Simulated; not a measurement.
YZn: reading a single point

```
Zn Y
1.0
     3.58715   -0.00920   -3.55057
    -0.01027    3.54471   -0.00107
     3.58895   -0.01134    3.55238
Zn Y
2 2
Direct
  0.00411 0.47314 0.49192
  0.46940 0.50891 0.97714
  0.01255 0.98149 0.99377
  0.50815 0.03935 0.47265
```

Level: PBE, no spin polarisation; 420 eV; 4×5×4 (shifted by 0.5, 0, 0 steps) mesh; gaussian occupations (width 0.1025 eV); the program, fixed geometry.

(1) Give the Bader charges.

(2) Is it stable against the elements?

(3) What happens at the Fermi level?

(4) Which atom feels the largest force, and which way?

Origin: a strained cell with displaced atoms, so it need not be a known compound. Caveats: many states at the Fermi level without spin polarisation, so a magnetic state may lie lower; the k mesh is coarse if the cell is a metal.

It took 33 s on 2 threads of Arm Neoverse N1 (shared host), peak memory 0.42 GiB, starting from a saved density. The time holds forces, stress, Bader, DOS, ELF.

## Answers

(1) Bader charges in e: Y +1.30, Zn -1.30. In the mean Y gives up most and Zn takes most.

(2) -0.33 eV an atom against the elements' usual phases (free molecules for gases, crystals otherwise, with no correction for O₂ or N₂), so it is bound against them; other compounds may still compete. Relaxing would lower it.

(3) It is a metal, with about 4.5 states/eV a cell as the mean within 0.25 eV of the Fermi level, mostly Y d (79 %).

(4) The largest is on Y3: 0.78 eV/Å, components (-0.69, -0.03, 0.37). It makes 138° with the line to a nearest neighbour, Zn2 at 2.86 Å, pointing away from it.
